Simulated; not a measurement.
Input

```yaml
crystal:
  lattice:
    - [0.0, 2.3121447448, 2.3121447448]
    - [2.3121447448, 0.0, 2.3121447448]
    - [2.3121447448, 2.3121447448, 0.0]
  atoms:
    - { symbol: Co, position: [0.0, 0.0, 0.0], spin: -1.724 }
    - { symbol: Co, position: [0.5, 0.5, 0.5], spin: -1.724 }
hamiltonian:
  xc: pbe
  pseudopotentials:
    kind: paw
    paw:
      Co: "pseudopotentials/Co.paw"
basis:
  ecutwfc: 420
  fft_grid_basis: typed
kpoints:
  mp_grid: { grid: [19, 19, 19], shift: [0, 0, 0] }
magnetization:
  spin_polarized: true
scf:
  occupations: { method: fermi_dirac, width: 0.05 }
output:
  stress: true
```

Output

```
Engine: dft, x86_64-unknown-linux-gnu
Pseudopotentials: kind: paw
Pseudopotential: Co, paw, valence charge 17, recommended cutoff 420 eV (normal) 
Functional definition: PBE
  parameter kappa = 0.804
  parameter beta = 0.06672455060314922
  exchange = pbe_x(kappa = kappa, mu = beta*pi^2/3)
  correlation = pbe_c(beta = beta)
Crystal: 2 atoms, lattice volume = 24.722 Å³
Basis set: ecut = 420 eV, 531 PW (Γ)
Bands: 23, of which v1, the nominal top of the filled ones, is band 17 counted from 1 (16 counted from 0)
Symmetry: 96 space group operations
Space group: Pm-3m (ITA 221), of the structure as read, at distance tolerance 2.9e-5 Å
Magnetic group: BNS 221.92 (UNI 1594), of the structure as read, at distance tolerance 2.9e-5 Å
k-points: 220 of 6859
Non-local potential: Co, projectors of the file, l = 0: 3, l = 1: 2, l = 2: 3, l = 3: 1
PAW form: soft (Blöchl's): semilocal exchange-correlation on the pseudo side does not see the compensation charge
PAW one-centre angular grid: Co, 590 points (default); XC on 64 Gauss nodes
Initial density: superposition of atomic densities (chi_scale 0.1, normalization cell)
Starting moments: Σ|m| = 3.448 μB on 2 of 2 sites
Initial wavefunctions: pseudopotential atomic-orbital guess
Functional: x = pbe(κ = 0.804, μ = 0.2195149727645171), c = pbe(β = 0.06672455060314922)
iter 1 solved again at ethr=2.53e-3 eV; its pass at ethr=3.10e-3 eV (dr2=8.62e-1 eV) is discarded
SCF iter   1: F=—  HF=-10249.327469 eV  |F-HF|=—  |Δ(HF+E_count)|=         —  Δρ=1.04e-1 (↑1.04e-1 ↓2.71e-2)  dr2=8.62e-1  dr2_m=9.43e-1  M=-3.910 μB ∫|m|=3.961 μB  β_m=0.30  ethr=2.53e-3  ⟨swp⟩=1.0  Hψ=51927  notcnv=0
Mixer restart at iter 1: flushing history
spin=Collinear: Kerker preconditioning applied to the charge; magnetization (m = ρ↑ − ρ↓) channel mixes plain (no charge-response kernel on spin).
SCF iter   2: F=—  HF=-10249.283515 eV  |F-HF|=—  |Δ(HF+E_count)|=   4.40e-2  Δρ=5.56e-2 (↑5.56e-2 ↓4.68e-2)  dr2=2.95e-2  dr2_m=5.77e-1  M=-3.922 μB ∫|m|=3.992 μB  β_m=0.50  ethr=2.53e-3  ⟨swp⟩=2.0  Hψ=14361  notcnv=0
SCF iter   3: F=—  HF=-10250.308591 eV  |F-HF|=—  |Δ(HF+E_count)|=    1.03e0  Δρ=1.96e-2 (↑1.38e-2 ↓1.96e-2)  dr2=3.00e-2  dr2_m=5.43e-2  M=-3.820 μB ∫|m|=3.921 μB  β_m=0.62  ethr=8.69e-5  ⟨swp⟩=2.5  Hψ=22248  notcnv=0  defer=62
SCF iter   4: F=—  HF=-10250.684807 eV  |F-HF|=—  |Δ(HF+E_count)|=   3.76e-1  Δρ=1.29e-2 (↑1.15e-2 ↓1.29e-2)  dr2=1.06e-1  dr2_m=7.30e-4  M=-3.730 μB ∫|m|=3.860 μB  β_m=0.81  ethr=8.69e-5  ⟨swp⟩=2.5  Hψ=18394  notcnv=0  defer=77
SCF iter   5: F=—  HF=-10250.737125 eV  |F-HF|=—  |Δ(HF+E_count)|=   5.23e-2  Δρ=1.82e-3 (↑1.82e-3 ↓1.72e-3)  dr2=2.87e-3  dr2_m=6.12e-5  M=-3.644 μB ∫|m|=3.788 μB  β_m=0.91  ethr=8.69e-5  ⟨swp⟩=2.1  Hψ=20295  notcnv=0  defer=78
SCF iter   6: F=—  HF=-10250.738488 eV  |F-HF|=—  |Δ(HF+E_count)|=   1.36e-3  Δρ=1.10e-3 (↑1.10e-3 ↓3.89e-4)  dr2=2.95e-4  dr2_m=7.92e-5  M=-3.630 μB ∫|m|=3.778 μB  β_m=0.95  ethr=8.43e-6  ⟨swp⟩=2.2  Hψ=18640  notcnv=0  defer=63
SCF iter   7: F=—  HF=-10250.738459 eV  |F-HF|=—  |Δ(HF+E_count)|=   2.95e-5  Δρ=2.10e-4 (↑2.10e-4 ↓1.35e-4)  dr2=1.50e-5  dr2_m=5.09e-7  M=-3.626 μB ∫|m|=3.774 μB  β_m=0.98  ethr=8.68e-7  ⟨swp⟩=1.8  Hψ=12089  notcnv=0  defer=63
SCF iter   8: F=—  HF=-10250.738460 eV  |F-HF|=—  |Δ(HF+E_count)|=   1.23e-6  Δρ=1.16e-4 (↑1.16e-4 ↓6.70e-5)  dr2=4.79e-6  dr2_m=2.09e-7  M=-3.624 μB ∫|m|=3.773 μB  β_m=0.99  ethr=4.42e-8  ⟨swp⟩=2.0  Hψ=14120  notcnv=0  defer=63
SCF iter   9: F=—  HF=-10250.738460 eV  |F-HF|=—  |Δ(HF+E_count)|=   7.43e-7  Δρ=3.37e-5 (↑3.37e-5 ↓1.34e-5)  dr2=2.85e-7  dr2_m=3.27e-8  M=-3.625 μB ∫|m|=3.773 μB  β_m=0.99  ethr=1.41e-8  ⟨swp⟩=2.0  Hψ=12960  notcnv=0  defer=63
SCF iter  10: F=—  HF=-10250.738461 eV  |F-HF|=—  |Δ(HF+E_count)|=   4.41e-8  Δρ=6.27e-6 (↑6.27e-6 ↓1.56e-6)  dr2=6.82e-9  dr2_m=2.56e-9  M=-3.625 μB ∫|m|=3.773 μB  β_m=0.98  ethr=8.38e-10  ⟨swp⟩=2.1  Hψ=13713  notcnv=0  defer=63
SCF iter  11: F=-10250.738461 eV  HF=-10250.738461 eV  |F-HF|=7.89e-10  |Δ(HF+E_count)|=   3.44e-9  Δρ=1.89e-6 (↑1.89e-6 ↓6.26e-7)  dr2=1.04e-9  dr2_m=1.33e-10  M=-3.625 μB ∫|m|=3.773 μB  ethr=2.01e-11  ⟨swp⟩=1.3  Hψ=29935  notcnv=0
SCF 1 converged in 11 iterations: F = -10250.738461 eV  dr2 = 1.04e-9
SCF converged after 11 iterations
Magnetization: -3.6251 μB (15.1875 up, 18.8125 down)
Absolute magnetization: 3.7733 μB (∫|ρ↑−ρ↓|, with the PAW one-centre terms)
Spin contamination: 0.0418 ħ² per cell (⟨S²⟩ above its minimum at these occupations)
Per-site moments (μB) at R_I (Å): [(-1.8258895641003394, 0.9537597072299999), (-1.825889564100339, 0.9537597072299999)]
Free energy (F): -10250.738461 eV
Harris-Foulkes:  -10250.738461 eV  (|F-HF|=7.89e-10)
Internal energy: -10250.711605 eV  (E = F + TS)
E sigma→0 (E₀):  -10250.725033 eV
Entropy (-TS):   -0.026856 eV (-13.428 meV/atom)
Fermi energy:    16.214935 eV
--- Per-component energies (eV) ---
  E_band       = -577.284630
  E_kinetic    = 907.322227
  E_local      = -6224.401855  (includes V_loc(G=0)·N_el)
  E_nonlocal   = 915.504572
  E_hartree    = 2609.808424
  E_xc         = -316.195049
  E_vxc        = -407.905001  (∫ρ·V_xc dr)
  E_paw        = -3036.060039  (= ΣΔE_a)
  E_vpaw       = -987.424863  (= ΣTr[D̂ρ^β])
  E_aug_tail   = 0.000135  (compensation charges beyond the density's cutoff)
  E_ewald      = -5106.690019
  E_smearing   = -0.026856  (= −TS)
  E_closure    = -0.000000  (closes the sum)
  Σ components = -10250.738461   (vs F -10250.738461, Δ=0.00e0)
--- Stress (GPa, compression-positive) ---
        5.105406      -0.000000       0.000000
        0.000000       5.105406      -0.000000
        0.000000      -0.000000       5.105406
  P = ⅓ Tr σ = 5.1054 GPa (51.054 kbar)
```

The PBE equation of state behind this (2 atoms in its input) took 36 s of wall time on one thread (processor not recorded). The program was a development build.
